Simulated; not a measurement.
Method: DFT PBE, scalar-relativistic, plane waves, PAW. All cells share a 420 eV cutoff and Γ-centred k meshes spaced about 0.3 Å⁻¹ or finer (0.25 for metals, 2π included). No spin polarisation.

Temperature and zero-point effects are left out.

Two forms of AlBSb3P2 were relaxed alike.

1.

```cif
data_structure
_symmetry_space_group_name_H-M 'P2'
_symmetry_Int_Tables_number 3
_cell_length_a 5.5036
_cell_length_b 5.3240
_cell_length_c 5.8499
_cell_angle_alpha 90.000
_cell_angle_beta 99.856
_cell_angle_gamma 90.000
_cell_volume 168.88
loop_
_atom_site_label
_atom_site_type_symbol
_atom_site_symmetry_multiplicity
_atom_site_Wyckoff_symbol
_atom_site_fract_x
_atom_site_fract_y
_atom_site_fract_z
_atom_site_occupancy
Al1 Al 1 a 0.00000 0.02609 0.00000 1
B1 B 1 c 0.50000 0.45064 0.00000 1
Sb1 Sb 2 e 0.18650 0.68322 0.73713 1
Sb2 Sb 1 d 0.50000 0.01335 0.50000 1
P1 P 2 e 0.72205 0.32174 0.80124 1
```

2.

```cif
data_structure
_symmetry_space_group_name_H-M 'P3m1'
_symmetry_Int_Tables_number 156
_cell_length_a 3.2856
_cell_length_b 3.2856
_cell_length_c 16.9359
_cell_angle_alpha 90.000
_cell_angle_beta 90.000
_cell_angle_gamma 120.000
_cell_volume 158.33
loop_
_atom_site_label
_atom_site_type_symbol
_atom_site_symmetry_multiplicity
_atom_site_Wyckoff_symbol
_atom_site_fract_x
_atom_site_fract_y
_atom_site_fract_z
_atom_site_occupancy
Al1 Al 1 b 0.33333 0.66667 0.08188 1
B1 B 1 a 0.00000 0.00000 0.44756 1
Sb1 Sb 1 c 0.66667 0.33333 0.68556 1
Sb2 Sb 1 b 0.33333 0.66667 0.85435 1
Sb3 Sb 1 c 0.66667 0.33333 0.21678 1
P1 P 1 a 0.00000 0.00000 0.99520 1
P2 P 1 b 0.33333 0.66667 0.44766 1
```

Question: Which would you expect to be lower, and how large is the difference?

Answer: Cell 2 is lower, by 7 meV/atom. Cell 1 has space group P2 (No. 3), 24.1 Å³/atom and no gap on its mesh; cell 2 has space group P3m1 (No. 156), 22.6 Å³/atom and no gap. Counting Al, B or Sb atoms around P (for each partner element, those within 1.25 times its shortest distance or 1.15 times the sum of covalent radii, where it is the nearest in units of that sum or under 1.3; a plus sign parts groups by distance over the sum of covalent radii; a slash parts the counts of unlike sites), cell 1 has P 3 and cell 2 has P 3/3+3. Cell 1 holds Sb–Sb units of three or more atoms (shortest 2.97 Å); in cell 2 the shortest Sb–Sb distance is 3.29 Å, near bonding range too. Even the lower one lies +0.16 eV/atom against the reference forms of the elements (uncorrected), so neither is stable at this level. In cell 1, Al has 2 P at 2.36 Å and 2 Sb at 2.70 Å; around B lie 2 P at 1.95 Å and 2 Sb at 2.44 Å; around Sb on a site of symmetry 1 lie 1 B at 2.44 Å, 1 Al at 2.70 Å and 1 Sb at 2.97 Å; P has 1 B at 1.95 Å, 1 Al at 2.36 Å and 1 Sb at 2.56 Å; 1 more site not described. In cell 2, Al is surrounded by 3 P at 2.40 Å, 3 Sb at 2.97 Å, 6 Al at 3.29 Å and 1 Sb at 3.85 Å; around B lie 3 P at 1.90 Å; Sb on its first site has 9 Sb at 3.29–3.43 Å; P on its first site has 3 Al at 2.40 Å and 3 Sb at 3.05 Å; 3 more sites not described. Both come from trial cells of a structure search, whose lowest cell (Amm2, 22.4 Å³/atom) lies 110 meV/atom below the lower of the two.

The k mesh leaves some 4 meV/atom of noise in the energy of each metallic cell. No dispersion correction is applied, so the spacing and binding between layers, chains or molecules are poorly described (P3m1), and this can change margins and order among such cells. Spin–orbit coupling, which can matter for Sb, is left out. In P2, P3m1 an odd number of electrons in the primitive cell allows no gap without spin; a larger cell or a magnetic state could open one. With atoms moved at random, cell 1 came back. Cell 2 had no clear such test and can be a saddle point. Some types were kept out of the candidates beforehand, so the set may lack a known form.

Time and hardware: 3 of the runs behind this (PBE cell relaxation; inputs of 7 atoms) took 4.2 to 4.9 min of wall time each, on 1 to 4 threads of Intel Xeon Platinum 8488C (Sapphire Rapids). Launch command of the longest: `dft run input.yaml --threads 1 --pin off --max-ram 2560MiB --backend cpu --events-out ev --progress --plain --runs-dir out`. The hosts were shared, so the times are rough. The program was a development build.
